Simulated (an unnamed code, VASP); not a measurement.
## Two plane-wave programs on WS2

```
W S
1.0
     3.16829    0.00000    0.00000
    -1.58414    2.74382    0.00000
     0.00000    0.00000   23.87215
W S
1 2
Direct
  0.00000 0.00000 0.25524
  0.33333 0.66667 0.32197
  0.66667 0.33333 0.18850
```

Alike in both runs: task single point; functional PBE; dispersion D3(BJ); k mesh 12 × 12 × 1; occupations gaussian, width 0.1 eV; no spin polarisation.

|  | VASP | unnamed code |
| --- | --- | --- |
| version | VASP 6.6.1 | unnamed code |
| potentials or method | VASP PAW PBE potentials, release 64 (W_sv, S) | scalar-relativistic, plane waves, PAW |
| plane-wave cutoff (eV) | 520 | 420 |
| valence electrons in the cell | 26 | 26 |

VASP gave:

* gap on the k mesh at the Fermi level (eV): none
* rms of the force components (eV/Å): 0.017
* work function, face that differs most (eV): 4.77

**Question.** What did the unnamed code give for the same quantities?

**Answer.** gap on the k mesh at the Fermi level (eV): none; rms of the force components (eV/Å): 0.017; work function, face that differs most (eV): 4.88.

Atom by atom the forces differ by 0.000 eV/Å (rms over components). A gap of «none» marks a metal or a gap that the smearing closes.

The runs have no spin-orbit coupling, so splittings on W are missing.

Time and hardware:

- unnamed code: 1.4 s of wall time on 4 threads of an Arm Neoverse V1, started by `dft run input.yaml --threads 4 --pin off --max-ram 12288MiB --backend cpu --events-out ev --progress --plain --runs-dir out`.

Each time is that of a single run on a shared host, so it is rough. A time includes anything else that the run computed. The unnamed code was a development build. These times show the scale of the cost.
